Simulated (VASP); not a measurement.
ScSi:

```
Sc Si
1.0
     0.00000    2.50743    2.50743
     2.50743    0.00000    2.50743
     2.50743    2.50743    0.00000
Sc Si
1 1
Direct
  0.00000 0.00000 0.00000
  0.50000 0.50000 0.50000
```

The cell was built by a generator and needn't be a form met in nature.

| Item | Value |
| --- | --- |
| Program | VASP 6.6.1 |
| Task | relaxation of cell and atoms |
| Functional | r2SCAN |
| Dispersion | rVV10 |
| Potentials or basis | VASP PAW PBE potentials, release 64 (Sc_sv, Si) |
| Cutoff | 600 eV |
| k mesh | 9 × 9 × 9 |
| Occupations | gaussian, width 0.05 eV |
| Spin | no spin polarisation |

At the start: pressure 31.3 GPa; volume 15.76 Å³/atom.

Question: Where does the relaxation end?

Answer: Over 3 steps the energy falls by 370.4 meV/atom and the volume is 20.36 Å³/atom (+29.2 %); space group Fm-3m (No. 225, to 0.05 Å).

The path:
| step | energy change (eV) | largest force (eV/Å) | pressure (GPa) | volume (Å³) |
| --- | --- | --- | --- | --- |
| 1 | 0.0000 | 0.0000 | 31.34 | 31.53 |
| 2 | -0.5041 | 0.0000 | -9.39 | 47.80 |
| 3 | -0.7408 | 0.0000 | -0.06 | 40.73 |

Final structure:
```
Sc Si
1.0
     0.00000    2.73076    2.73076
     2.73076    0.00000    2.73076
     2.73076    2.73076    0.00000
Sc Si
1 1
Direct
  0.00000 0.00000 0.00000
  0.50000 0.50000 0.50000
```

Caveat: the volume moved by over 15 % at a fixed basis, so the end points are rough; the PAW data sets were made with another functional, which shifts forces and pressure a little; pairwise dispersion overbinds metals, which lowers pressure and volume.

The VASP run behind this (2 atoms in its input) took 4 min of wall time on one MPI rank of AMD EPYC 9R45 (Zen 5). Launch command: `mpirun -np 1 vasp_std > vasp.out`. The host was shared with other jobs, which can slow a run.
